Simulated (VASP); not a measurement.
## SiO$_{2}$ (distorted fluorite): a PBE single-point calculation in VASP

INCAR

```
EDIFF = 1E-7
LCHARG = .FALSE.
IBRION = -1
LASPH = .TRUE.
GGA = PE
SIGMA = 0.02
NBANDS = 15
LREAL = .FALSE.
ENCUT = 520
LWAVE = .FALSE.
NSW = 0
PREC = Accurate
NELM = 120
ISMEAR = -1
ISIF = 2
```

KPOINTS

```
KPOINTS created by Atomic Simulation Environment
0
Gamma
8 8 8
0 0 0
```

POSCAR

```
Si O
 1.0000000000000000
    -0.0180000000000000    2.2475999999999998    2.2343999999999999
     2.2707999999999999   -0.0466000000000000    2.2629999999999999
     2.2621000000000002    2.2675000000000001   -0.0379000000000000
 Si  O
   1   2
Cartesian
  2.2746135400000003  2.1591989200000001  4.3070690000000003
  1.1684266700000001  1.2246049100000000  0.7672544500000000
  3.3937801099999998  3.4758940500000000  3.1695813899999998
```

VASP ran with the recommended PBE PAW datasets (16 valence electrons in the cell).

Command

```
mpirun -np 1 vasp_std
```

OSZICAR

```
N       E                     dE             d eps       ncg     rms          rms(c)
DAV:   1     0.517637720019E+02    0.51764E+02   -0.86887E+03  8024   0.101E+03
DAV:   2    -0.203596252965E+02   -0.72123E+02   -0.65380E+02 10175   0.221E+02
DAV:   3    -0.225001120256E+02   -0.21405E+01   -0.21346E+01  9669   0.364E+01
DAV:   4    -0.225075687272E+02   -0.74567E-02   -0.74563E-02  9858   0.256E+00
DAV:   5    -0.225076077855E+02   -0.39058E-04   -0.39058E-04  9669   0.177E-01    0.113E+01
DAV:   6    -0.196691112709E+02    0.28385E+01   -0.54968E+00  8241   0.218E+01    0.423E+00
DAV:   7    -0.196710195266E+02   -0.19083E-02   -0.26862E-01 10383   0.424E+00    0.179E+00
DAV:   8    -0.196675297399E+02    0.34898E-02   -0.15815E-02  8409   0.135E+00    0.522E-01
DAV:   9    -0.196689914890E+02   -0.14617E-02   -0.27418E-03  9382   0.523E-01    0.172E-01
DAV:  10    -0.196692166543E+02   -0.22517E-03   -0.40559E-04  8990   0.166E-01    0.356E-02
DAV:  11    -0.196692320650E+02   -0.15411E-04   -0.19136E-05 10523   0.512E-02    0.936E-03
DAV:  12    -0.196692347981E+02   -0.27330E-05   -0.70416E-06  8969   0.251E-02    0.575E-03
DAV:  13    -0.196692359749E+02   -0.11768E-05   -0.21691E-06  9032   0.119E-02    0.255E-03
DAV:  14    -0.196692360135E+02   -0.38647E-07   -0.61102E-08  8175   0.243E-03
   1 F= -.19669236E+02 E0= -.19669236E+02  d E =-.260714E-12
```

From OUTCAR

```
k-points           NKPTS =    260   k-points in BZ     NKDIM =    260   number of bands    NBANDS=     15

   NELECT =      16.0000    total number of electrons

   dimension x,y,z NGX =    24 NGY =   24 NGZ =   24
   dimension x,y,z NGXF=    48 NGYF=   48 NGZF=   48

  energy-cutoff  :      520.00
  volume of cell :       23.53
      direct lattice vectors                 reciprocal lattice vectors
    -0.018000000  2.247600000  2.234400000    -0.217982704  0.221195733  0.223288928
     2.270800000 -0.046600000  2.263000000     0.218921834 -0.214760196  0.217792521
     2.262100000  2.267500000 -0.037900000     0.220568769  0.217346260 -0.216853391

 k-points in reciprocal lattice and weights: KPOINTS created by Atomic Simulation Env
   0.00000000  0.00000000  0.00000000       0.002
   0.12500000  0.00000000  0.00000000       0.004
   0.25000000  0.00000000  0.00000000       0.004
   0.37500000  0.00000000  0.00000000       0.004
   0.50000000  0.00000000  0.00000000       0.002
   0.00000000  0.12500000 -0.00000000       0.004
   0.12500000  0.12500000 -0.00000000       0.004
   0.25000000  0.12500000  0.00000000       0.004
   ...

 E-fermi :  10.1197

 k-point     1 :       0.0000    0.0000    0.0000
  band No.  band energies     occupation
      1     -13.5008      2.00000
      2      -6.6925      2.00000
      3       3.2728      2.00000
      4       3.4501      2.00000
      5       3.9007      2.00000
      6       6.4160      2.00000
      7       7.5189      2.00000
      8       7.7150      2.00000
      9      11.3658      0.00000
     10      14.5403      0.00000
     11      15.3897      0.00000
     12      16.5357      0.00000
     13      21.9043      0.00000
     14      22.2926      0.00000
     15      24.0058      0.00000

 k-point     2 :       0.1250    0.0000    0.0000
  band No.  band energies     occupation
      1     -13.2844      2.00000
      2      -6.9699      2.00000
      3       3.2466      2.00000
      4       3.4683      2.00000
      5       3.7748      2.00000
      6       6.1844      2.00000
      7       6.7633      2.00000
      8       7.3461      2.00000
      9      12.1955      0.00000
     10      14.8816      0.00000
     11      15.7784      0.00000
     12      16.9527      0.00000
     13      22.3165      0.00000
     14      22.6298      0.00000
     15      24.8978      0.00000

 k-point     3 :       0.2500    0.0000    0.0000
  band No.  band energies     occupation
      1     -12.6591      2.00000
      2      -7.7500      2.00000
      3       3.1432      2.00000
      4       3.4948      2.00000
      5       3.6253      2.00000
      6       5.2325      2.00000
      7       5.8726      2.00000
      8       6.6171      2.00000
      9      13.2753      0.00000
     10      16.2101      0.00000
     11      16.9117      0.00000
     12      18.1077      0.00000
     13      23.1326      0.00000
     14      23.4098      0.00000
     15      26.1702      0.00000

 k-point     4 :       0.3750    0.0000    0.0000
  band No.  band energies     occupation
      1     -11.7161      2.00000
      2      -8.8580      2.00000
      3       2.9772      2.00000
      4       3.4796      2.00000
      5       3.8177      2.00000
      6       4.2431      2.00000
      7       5.2913      2.00000
      8       5.8464      2.00000
      9      14.1010      0.00000
     10      17.9286      0.00000
     11      18.3724      0.00000
     12      19.7223      0.00000
     13      23.4141      0.00000
     14      23.9132      0.00000
     15      25.9007      0.00000

 k-point     5 :       0.5000    0.0000    0.0000
  band No.  band energies     occupation
      1     -10.9421      2.00000
      2      -9.7034      2.00000
      3       2.9288      2.00000
      4       3.5376      2.00000
      5       3.7486      2.00000
      6       4.0824      2.00000
      7       4.9832      2.00000
      8       5.4922      2.00000
      9      14.4799      0.00000
     10      18.8319      0.00000
     11      19.0813      0.00000
     12      20.7657      0.00000
     13      23.0989      0.00000
     14      23.8966      0.00000
     15      25.4910      0.00000

 k-point     6 :       0.0000    0.1250   -0.0000
  band No.  band energies     occupation
      1     -13.2879      2.00000
      2      -6.9920      2.00000
      3       3.2201      2.00000
      4       3.4160      2.00000
      5       3.8821      2.00000
      6       6.2251      2.00000
      7       6.8795      2.00000
      8       7.2858      2.00000
      9      12.2506      0.00000
     10      14.8745      0.00000
     11      15.6749      0.00000
     12      16.9269      0.00000
     13      22.2776      0.00000
     14      22.7144      0.00000
     15      24.8154      0.00000

 k-point     7 :       0.1250    0.1250   -0.0000
  band No.  band energies     occupation
      1     -13.2054      2.00000
      2      -7.0621      2.00000
      3       2.8992      2.00000
      4       3.3302      2.00000
      5       4.1184      2.00000
      6       5.6138      2.00000
      7       6.8365      2.00000
      8       7.8507      2.00000
      9      12.3557      0.00000
     10      14.7392      0.00000
     11      15.6700      0.00000
     12      17.4216      0.00000
     13      22.3871      0.00000
     14      22.7127      0.00000
     15      25.2169      0.00000

 k-point     8 :       0.2500    0.1250    0.0000
  band No.  band energies     occupation
      1     -12.7108      2.00000
      2      -7.6071      2.00000
      3       2.5138      2.00000
      4       2.9003      2.00000
      5       3.9249      2.00000
      6       4.9988      2.00000
      7       6.8419      2.00000
      8       7.4881      2.00000
      9      12.9153      0.00000
     10      15.2401      0.00000
     11      16.9541      0.00000
     12      18.5786      0.00000
     13      22.9032      0.00000
     14      23.1736      0.00000
     15      26.7039      0.00000

 k-point     9 :       0.3750    0.1250    0.0000
  band No.  band energies     occupation
      1     -11.8700      2.00000
      2      -8.5411      2.00000
      3       2.0704      2.00000
      4       2.5999      2.00000
      5       3.1507      2.00000
      6       5.3601      2.00000
      7       6.4242      2.00000
      8       6.7897      2.00000
      9      13.5725      0.00000
     10      16.8103      0.00000
     11      18.4618      0.00000
     12      20.1020      0.00000
     13      22.8217      0.00000
     14      23.6476      0.00000
     15      27.3138      0.00000

 k-point    10 :       0.5000    0.1250    0.0000
  band No.  band energies     occupation
      1     -10.9251      2.00000
      2      -9.5588      2.00000
      3       1.5674      2.00000
      4       2.6594      2.00000
      5       3.0914      2.00000
      6       5.3461      2.00000
      7       5.7240      2.00000
      8       6.7291      2.00000
      9      14.2100      0.00000
     10      18.4244      0.00000
     11      19.1947      0.00000
     12      20.9912      0.00000
     13      22.3096      0.00000
     14      23.4863      0.00000
     15      27.5780      0.00000

 k-point    11 :      -0.3750    0.1250   -0.0000
  band No.  band energies     occupation
      1     -11.2570      2.00000
      2      -9.2244      2.00000
      3       1.4250      2.00000
      4       3.1222      2.00000
      5       3.5700      2.00000
      6       4.8781      2.00000
      7       5.1818      2.00000
      8       7.2288      2.00000
      9      14.1543      0.00000
     10      18.2781      0.00000
     11      19.2499      0.00000
     12      19.9176      0.00000
     13      22.2357      0.00000
     14      23.8372      0.00000
     15      27.8252      0.00000

 k-point    12 :      -0.2500    0.1250   -0.0000
  band No.  band energies     occupation
      1     -12.2273      2.00000
      2      -8.1884      2.00000
      3       1.7631      2.00000
      4       3.9930      2.00000
      5       4.2029      2.00000
      6       4.5145      2.00000
      7       4.8850      2.00000
      8       7.7585      2.00000
      9      13.4702      0.00000
     10      16.6231      0.00000
     11      18.2671      0.00000
     12      18.4430      0.00000
     13      22.8570      0.00000
     14      23.7140      0.00000
     15      27.4866      0.00000

 k-point    13 :      -0.1250    0.1250   -0.0000
  band No.  band energies     occupation
      1     -12.9483      2.00000
      2      -7.3889      2.00000
      3       2.4659      2.00000
      4       3.8909      2.00000
      5       4.1553      2.00000
      6       5.3807      2.00000
      7       5.6364      2.00000
      8       7.8632      2.00000
      9      12.7538      0.00000
     10      15.1990      0.00000
     11      16.9768      0.00000
     12      17.2396      0.00000
     13      22.7557      0.00000
     14      23.1195      0.00000
     15      26.1039      0.00000

 ...

  Total        0.8210862      0.8280970      3.7672641     -0.4640422     -0.7524108     -0.0058801
  in kB       55.9035046     56.3808350    256.4934866    -31.5942288    -51.2277485     -0.4003433
  external PRESSURE =     122.9259420 kB  Pullay stress =       0.0000000 kB

 POSITION                                       TOTAL-FORCE (eV/Angst)
 -----------------------------------------------------------------------------------
      2.27461      2.15920      4.30707         0.610471      0.718350     -0.284890
      1.16843      1.22460      0.76725        -0.917562     -0.355725      2.447394
      3.39378      3.47589      3.16958         0.307091     -0.362625     -2.162503
 -----------------------------------------------------------------------------------
    total drift:                                0.000123     -0.000124     -0.000009

  FREE ENERGIE OF THE ION-ELECTRON SYSTEM (eV)
  ---------------------------------------------------
  free  energy   TOTEN  =       -19.6692360135 eV

  energy  without entropy=      -19.6692360135  energy(sigma->0) =      -19.66923601
```

```json
{
  "gap between bands v and c on the k mesh": "1.58 eV",
  "least direct gap on the k mesh": "1.58 eV",
  "pressure": "12.3 GPa",
  "largest force": "2.64 eV/Å"
}
```

Band v is the last that the valence electrons fill when counted band by band, and c is the next.

The run took about 24 s on one core of a shared host (Intel Xeon 6975P-C) and held 0.2 GiB at most.
